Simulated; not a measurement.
Suppose Ca3SiN2 takes space group I4/mmm (No. 139), with Ca on 4e and 2a; Si on 2b; N on 4d.

The calculation used DFT PBE, scalar-relativistic, plane waves, PAW. Cutoff 420 eV, Γ-centred mesh, Gaussian smearing, collinear spin.

The zero of energy is the elements' standard structures at the same level (N₂ as a molecule); no fitted shifts are applied.

Problem. Which cell and coordinates does it relax to?

Solution.

Space group I4/mmm (No. 139). a = 4.141 Å, b = 4.141 Å, c = 17.131 Å, α = 90.00°, β = 90.00°, γ = 90.00°
| atom | site | symmetry | x | y | z |
| --- | --- | --- | --- | --- | --- |
| Ca | 4e | 4mm | 0.0000 | 0.0000 | 0.3128 |
| Ca | 2a | 4/mmm | 0.0000 | 0.0000 | 0.0000 |
| Si | 2b | 4/mmm | 0.5000 | 0.5000 | 0.0000 |
| N | 4d | -4m2 | 0.5000 | 0.0000 | 0.2500 |

Ca on a site of symmetry 4mm is surrounded by 4 N at 2.33 Å and 1 Si at 3.21 Å; around Ca on a site of symmetry 4/mmm lie 4 Si at 2.93 Å; around Si lie 4 Ca at 2.93 Å and 2 Ca at 3.21 Å; around N lie 4 Ca at 2.33 Å and 4 N at 2.93 Å. Another local minimum with the same sites may exist.

Problem. Where does its energy lie, and is it a metal?

Solution. The formation energy is +0.18 eV/atom and the gap on the 12×12×12 mesh of the 6-atom cell is 0 eV (a metal). The net moment per atom is 0.00 μB and the moment by site is all under 0.1 μB. It can't be a ground state, since the elements alone are lower.

The last run used collinear spin and Gaussian smearing of 0.10 eV. A structure relaxed within its symmetry needn't be a true minimum. Another cell of Ca3SiN2 relaxed alike but without spin, in P6/mmm, lies 0.48 eV/atom lower, so this cell isn't the stable form at this level. Site moments count only spheres around the atoms; the net moment includes the space between them.

Wall-clock times with 6 atoms in the input, where recorded: PBE single point (3 runs), 5.8 s to 1.7 min each; PBE cell relaxation (4 runs), 37 s to 14 min each. They ran on one thread of AMD EPYC (Zen 3). Launch command: `dft run input.yaml --threads 1 --pin off --max-ram 2560MiB --backend cpu --events-out ev --progress --plain --runs-dir out`. Each time covers all that its run computed. The hosts were shared with other jobs. The program was a development build.
